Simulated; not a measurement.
SnC2 (ordering on diamond): the band gap by level of theory

All numbers come from a plane-wave code. Non-magnetic throughout. Whether this structure exists isn't addressed.

The cell is an ordered 6-atom cell of SnC2 on the diamond lattice (P-3m1); cell and atoms were relaxed with r2SCAN. Around C lie 1 C at 1.51 Å and 3 Sn at 2.14 Å; around C lie 3 C at 1.98 Å and 1 Sn at 2.16 Å; around Sn lie 4 C at 2.14–2.16 Å.

Space group P-3m1 (No. 164). a = 3.331 Å, b = 3.331 Å, c = 8.161 Å, α = 90.00°, β = 90.00°, γ = 120.00°
```tsv
atom	site	symmetry	x	y	z
C	2c	3m.	0.0000	0.0000	0.9075
C	2d	3m.	0.6667	0.3333	0.5280
Sn	2d	3m.	0.3333	0.6667	0.2068
```

Band edges at fixed r2SCAN geometry:
```csv
level,k mesh,gap (eV),kind,edges,least direct gap (eV)
PBE,12×12×4,none (overlap 0.73),–,–,–
PBE+SOC,12×12×4,none (overlap 0.67),–,–,–
r2SCAN,12×12×4,none (overlap 0.74),–,–,–
```
All runs use a smearing of 0.02 eV.
Wave cutoffs: 420 eV, 500 eV (r2SCAN).
Points off the special ones are mesh points or PBE's searched band edges, reused at the other levels.

r2SCAN gives no gap: the lowest nominally empty band dips 0.74 eV below the top of the last filled one (its bottom at k = (0, 1/6, -1/4), the top at Γ), so the cell is a metal or semimetal at this level. PBE+SOC gives no gap: the lowest nominally empty band dips 0.67 eV below the top of the last filled one (its bottom at k = (0, 1/4, 1/4), the top at Γ), so the cell is a metal or semimetal at this level.

No level opens a gap, but no hybrid is among them, and semilocal functionals can close a real gap.

Only the levels marked +SOC include spin-orbit coupling.

Coordinates of k points refer to the reciprocal vectors of the primitive cell of the runs.

Time and hardware: 5 timed runs behind this (inputs of 6 atoms) took 3.5 to 29 s of wall time each (median 20 s), on 4 threads of Arm Neoverse V1. For example: PBE band structure, 3.5 s; r2SCAN single point, 6.1 s; PBE relaxation, 26 s; r2SCAN relaxation, 29 s. Launch command: `dft run input.yaml --threads 4 --pin off --max-ram 6451MiB --backend cpu --events-out ev --progress --plain --runs-dir out`. Each time covers all that its run computed. The hosts were shared with other jobs. The program was a development build.
